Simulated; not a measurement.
**Vibrational response of TbHgB4**

These are results of DFT PBE, scalar-relativistic, plane waves, PAW, and for the lanthanide a 4f-in-core norm-conserving potential, not measurements. Cutoff 690 eV, 12×12×12 k-points (Γ-centred), Gaussian smearing of 0.10 eV. No spin polarisation. Phonons by linear response, acoustic sum rule imposed.

Equilibrium structure at this level:
```xyz
6
Lattice="-1.6087 2.6543 4.2085 1.6087 -2.6543 4.2085 1.6087 2.6543 -4.2085" Properties=species:S:1:pos:R:3 pbc="T T T"
Tb    0.0000    0.0000    4.2085
B     1.6087   -0.9689    2.2481
B     1.6087    0.9689    2.2481
B     0.0000    3.6232    1.9605
B     0.0000    1.6855    1.9605
Hg    0.0000    0.0000    0.0000
```

The structure comes from a generated guess, relaxed at this level; another structure or a mixture of phases may lie lower. In a metal, frequencies depend on the k mesh and the smearing, soft modes most. Spin–orbit coupling is left out, which matters for heavy elements.

(1) Is this structure stable against zone-centre distortions?

(2) List the optical modes at Γ (i marks imaginary ones).

Results:

(1) Yes, at Γ: no optical mode is imaginary. Strains and other wave vectors aren't tested by this run.

(2)
| frequency (meV) | degeneracy |
| --- | --- |
| 7.5 | 1 |
| 9.1 | 1 |
| 17.5 | 1 |
| 27.3 | 1 |
| 31.2 | 1 |
| 35.7 | 1 |
| 43.1 | 1 |
| 52.2 | 1 |
| 52.3 | 1 |
| 58.6 | 1 |
| 64.0 | 1 |
| 84.7 | 1 |
| 85.7 | 1 |
| 95.4 | 1 |
| 97.2 | 1 |

The lanthanide is trivalent by construction, without f bands, f moments or other valences.

Time and hardware: the PBE phonon run behind this took 5.2 min (wall time) on 3 threads of AMD EPYC 9R45 (Zen 5), with a peak memory of 5.5 GiB. Command: `dft run input.yaml --threads 3 --pin off --max-ram 8448MiB --backend cpu --events-out ev --progress --plain --runs-dir out`. The host was shared, and the program was a development build.
